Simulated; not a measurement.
The cell is As as a buckled honeycomb monolayer; cell and atoms were relaxed with r2SCAN. The sheet's in-plane cell has a = 3.575 Å, b = 3.575 Å (γ = 120.0°), and its outermost atoms lie 1.37 Å apart along the normal. As is surrounded by 3 As at 2.48 Å.

```
As
1.0
     3.57490    0.00000    0.00000
    -1.78745    3.09596    0.00000
     0.00000    0.00000   26.41564
As
2
Direct
  0.33333 0.66667 0.32062
  0.66667 0.33333 0.37245
```
The sheet repeats along a and b alone.

5 runs of the program on this cell differ in the functional (and in the settings that go with it). Levels are in eV from each run's valence top; v1 is the last filled band, c1 the first empty one.

Run A, mean stress -0.2 N/m (compression positive):

| point | v5 | v3 | v1 | c1 | c2 | c3 |
| --- | --- | --- | --- | --- | --- | --- |
| Γ | -15.13 | -0.62 | 0.00 | 3.52 | 5.10 | 5.10 |
| M | -12.32 | -3.81 | -1.73 | 3.32 | 4.65 | 6.32 |
| K | -11.04 | -5.01 | -2.23 | 3.39 | 6.33 | 6.33 |

Run B, mean stress -0.2 N/m (compression positive):

| point | v5 | v3 | v1 | c1 | c2 | c3 |
| --- | --- | --- | --- | --- | --- | --- |
| Γ | -14.72 | -0.53 | 0.00 | 3.02 | 4.38 | 4.38 |
| M | -11.98 | -3.65 | -1.64 | 2.80 | 4.08 | 5.59 |
| K | -10.72 | -4.81 | -2.13 | 2.83 | 5.72 | 5.72 |

Run C, mean stress -1.2 N/m (compression positive):

| point | v5 | v3 | v1 | c1 | c2 | c3 |
| --- | --- | --- | --- | --- | --- | --- |
| Γ | -13.69 | -0.52 | 0.00 | 1.93 | 3.57 | 3.57 |
| M | -11.18 | -3.43 | -1.55 | 1.93 | 3.20 | 4.65 |
| K | -10.04 | -4.50 | -1.97 | 2.00 | 4.68 | 4.68 |

Run D, mean stress +0.8 N/m (compression positive):

| point | v5 | v3 | v1 | c1 | c2 | c3 |
| --- | --- | --- | --- | --- | --- | --- |
| Γ | -13.65 | -0.50 | 0.00 | 2.08 | 3.60 | 3.60 |
| M | -11.13 | -3.41 | -1.54 | 2.01 | 3.27 | 4.70 |
| K | -9.99 | -4.48 | -1.96 | 2.08 | 4.75 | 4.75 |

Run E, mean stress 0.0 N/m (compression positive):

| point | v5 | v3 | v1 | c1 | c2 | c3 |
| --- | --- | --- | --- | --- | --- | --- |
| Γ | -14.19 | -0.47 | 0.00 | 2.54 | 3.83 | 3.83 |
| M | -11.54 | -3.49 | -1.55 | 2.34 | 3.59 | 5.00 |
| K | -10.33 | -4.61 | -2.02 | 2.36 | 5.16 | 5.16 |

Task: Match the runs to LDA, PBE, r2SCAN, r2SCANh, PBE0.

Result: A is PBE0, B is r2SCANh, C is LDA, D is PBE, E is r2SCAN. In order of the gap: LDA 1.57, PBE 1.67, r2SCAN 1.97, r2SCANh 2.42, PBE0 2.94 eV.

Simulation only: spin-unpolarised, and no claim that this is the phase found in nature.

Spin-orbit coupling is left out.

The stress of a hybrid is loosely converged in these runs.

The meshes of the hybrids are coarse, so their gaps aren't converged to the digits shown.

Wall-clock times with 2 atoms in the input: LDA single point, 2.6 s on 2 threads; PBE band structure, 3.4 s on 2 threads; r2SCAN single point, 6.6 s on 2 threads; r2SCAN relaxation, 36 s on one NVIDIA H100 GPU, with 2 threads; PBE relaxation, 39 s on one NVIDIA H100 GPU, with 2 threads; r2SCANh single point, 47 s on one NVIDIA H100 GPU, with 2 threads; PBE0 single point, 48 s on one NVIDIA H100 GPU, with 2 threads. They ran on 2 threads of AMD EPYC 7R13 (Zen 3), plus one NVIDIA H100 GPU for 4 of the runs. Each time covers all that its run computed. The hosts were shared with other jobs. The program was a development build.
